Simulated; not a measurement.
MoTe2 in the borrowed Cu2O type (No. 224): a single-point calculation (r2SCAN+rVV10). The cell was relaxed beforehand with r2SCAN+rVV10.

input.yaml:
```yaml
crystal:
  lattice:
    - [5.8292601226, 0.0, 0.0]
    - [0.0, 5.8292601226, 0.0]
    - [0.0, 0.0, 5.8292601226]
  atoms:
    - { symbol: Te, position: [0.25, 0.25, 0.75] }
    - { symbol: Te, position: [0.75, 0.25, 0.25] }
    - { symbol: Te, position: [0.25, 0.75, 0.25] }
    - { symbol: Te, position: [0.75, 0.75, 0.75] }
    - { symbol: Mo, position: [0.5, 0.5, 0.5] }
    - { symbol: Mo, position: [0.0, 0.0, 0.0] }
kpoints:
  mp_grid: { grid: [6, 6, 6] }
  band_path:
    path: [[0.0, 0.0, 0.0], [0.0, 0.5, 0.0], [0.5, 0.5, 0.0], [0.5, 0.5, 0.5]]
    npoints: 1
hamiltonian:
  xc: r2scan
  dispersion: rvv10
scf:
  occupations: { method: fermi_dirac, width: 0.03 }
  n_extra_bands: 5
output:
  forces: true
  stress: true
  eigenvalues: true
```

Command: `dft run input.yaml --threads 2 --pin off --max-ram 20275MiB --backend cpu --events-out ev --progress --plain --runs-dir out`. It took 14 s on 2 threads of AMD EPYC 7R13 Processor (Zen 3) (shared host), load about 2.4 per core; peak host memory 1.3 GiB.

**Question.** Predict the output.

**Answer.** Abridged output:
```
Pseudopotential: Te, paw, valence charge 16, recommended cutoff 500 eV (meta_gga)
Pseudopotential: Mo, paw, valence charge 14, recommended cutoff 500 eV (meta_gga)
Functional definition: r2SCAN+rVV10
Crystal: 6 atoms, lattice volume = 198.080 Å³
Basis set: ecut = 500 eV, 4945 PW (Γ)
Bands: 51, of which v1, the nominal top of the filled ones, is band 46 counted from 1 (45 counted from 0)
Symmetry: 48 space group operations
Space group: Pn-3m (ITA 224)
k-points: 20 of 216
rVV10 density: all electrons in the spheres
preconditioner: auto → Kerker (q_TF=auto, 2.401 Å⁻¹)  [metal: Δε(μ)=0.060 eV  σ=0.030 eV  ℏωp=15.8 eV]
SCF converged after 8 iterations
Free energy (F): -37900.609251 eV
Internal energy: -37900.596278 eV  (E = F + TS)
E sigma→0 (E₀):  -37900.602764 eV
Entropy (-TS):   -0.012973 eV (-2.162 meV/atom)
Fermi energy:    8.230663 eV
--- Per-component energies (eV) ---
  E_band       = -1613.319383
  E_kinetic    = 1598.559489
  E_local      = -8719.722696
  E_nonlocal   = -950.465757
  E_hartree    = 4603.643810
  E_xc         = -800.468445
  E_vxc        = -948.808271
  E_paw        = -25184.618304
  E_vpaw       = -1861.304059
  E_vtau       = 61.137591
  E_ewald      = -8448.221458
  E_core_change = 0.697015
  E_smearing   = -0.012973
--- Stress (GPa, compression-positive) ---
       -0.058293       0.000000       0.000000
        0.000000      -0.058293       0.000000
        0.000000       0.000000      -0.058293
  P = ⅓ Tr σ = -0.0583 GPa (-0.583 kbar)
```
Only the leading digits can be foreseen; the rest is this run's record.

Levels at the listed points, from bands.tsv (eV from the Fermi energy, bands near the gap, counted from 0):
```tsv
# k_distance	band_41	band_42	band_43	band_44	band_45	band_46	band_47	band_48	band_49
# fermi_ev = 8.230663
# [0, 0, 0] at k_distance = 0.000000
# [0, 0.5, 0] at k_distance = 0.538935
# [0.5, 0.5, 0] at k_distance = 1.077870
# [0.5, 0.5, 0.5] at k_distance = 1.616805
# levels_relative_to = fermi_ev
0.000	-1.283	-1.283	-1.283	-1.073	-1.073	-0.705	-0.705	-0.705	1.305
0.539	-1.847	-1.569	-1.569	-0.474	-0.474	0.754	0.754	1.116	1.116
1.078	-2.214	-1.704	-1.704	-0.419	-0.419	1.059	1.059	1.542	1.542
1.617	-1.018	-1.018	-0.338	-0.338	-0.338	-0.149	-0.149	-0.149	2.759
```
In order the rows are Γ, X, M, R.

r2SCAN+rVV10 gives no gap: the lowest nominally empty band dips 1.02 eV below the top of the last filled one (its bottom at Γ, the top at k = (1/6, 1/6, -1/2)), so the cell is a metal or semimetal at this level. The gap is the least over the mesh and the extra points. At this geometry r2SCAN+rVV10 finds -0.06 GPa, compression counted positive: its own equilibrium volume is smaller.

Simulation only: spin-unpolarised, and no claim that this is the phase found in nature.

Spin-orbit coupling is left out, which matters wherever the heavy atoms make up the band edges.

Where bands overlap, v1 and c1 are numbered by the electron count and aren't everywhere filled or empty.
